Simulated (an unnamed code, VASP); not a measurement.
## HfO2 in VASP and in the unnamed code

```
O Hf
1.0
     3.59917    0.00000    0.00000
    -1.79959    3.11698    0.00000
     0.00000    0.00000   31.16292
O Hf
12 6
Direct
  0.66667 0.33333 0.24589
  0.33333 0.66667 0.29313
  0.00000 0.00000 0.33797
  0.66667 0.33333 0.38387
  0.33333 0.66667 0.43114
  0.00000 0.00000 0.47667
  0.66667 0.33333 0.52333
  0.33333 0.66667 0.56886
  0.00000 0.00000 0.61613
  0.66667 0.33333 0.66203
  0.33333 0.66667 0.70687
  0.00000 0.00000 0.75411
  0.00000 0.00000 0.27036
  0.33333 0.66667 0.36109
  0.66667 0.33333 0.45387
  0.00000 0.00000 0.54613
  0.33333 0.66667 0.63891
  0.66667 0.33333 0.72964
```

Alike in both runs: functional PBEsol; k mesh 10 × 10 × 1; occupations gaussian, width 0.02 eV; no spin polarisation.

The unnamed code relaxed the structure, and its values are those at the end. VASP's run is a single point on that final structure, the one shown.

|  | VASP | unnamed code |
| --- | --- | --- |
| version | VASP 6.6.1 | unnamed code |
| potentials or method | VASP PAW PBE potentials, release 64 (O, Hf_pv) | scalar-relativistic, plane waves, PAW |
| plane-wave cutoff (eV) | 520 | 420 |
| valence electrons in the cell | 132 | 228 |

|  | VASP | unnamed code | unnamed code less VASP |
| --- | --- | --- | --- |
| gap on the k mesh at the Fermi level (eV) | 3.85 | 3.83 | -0.012 |
| least direct gap on the mesh (eV) | 3.85 | 3.83 | -0.012 |
| rms of the force components (eV/Å) | 0.032 | 0.005 | -0.0279 |

The two sets of potentials don't hold the same shells in valence. The unnamed code warned: «xc_potential_rough_in_thin_density».

Caveats: the PAW data sets were made with another functional, which shifts forces and pressure a little (VASP); spin-orbit coupling is left out, which moves the levels of the heavy elements.

Cost of the runs:

- unnamed code: 131 s of wall time on 4 threads of an Intel Xeon Platinum 8259CL (Skylake/Cascade Lake), started by `dft run input.yaml --threads 4 --pin off --max-ram 11776MiB --backend cpu --events-out ev --progress --plain --runs-dir out`.

Each time is that of a single run on a host shared with other jobs, which can slow it. The unnamed code's time covers its whole relaxation, of 4 steps. The unnamed code was a development build.
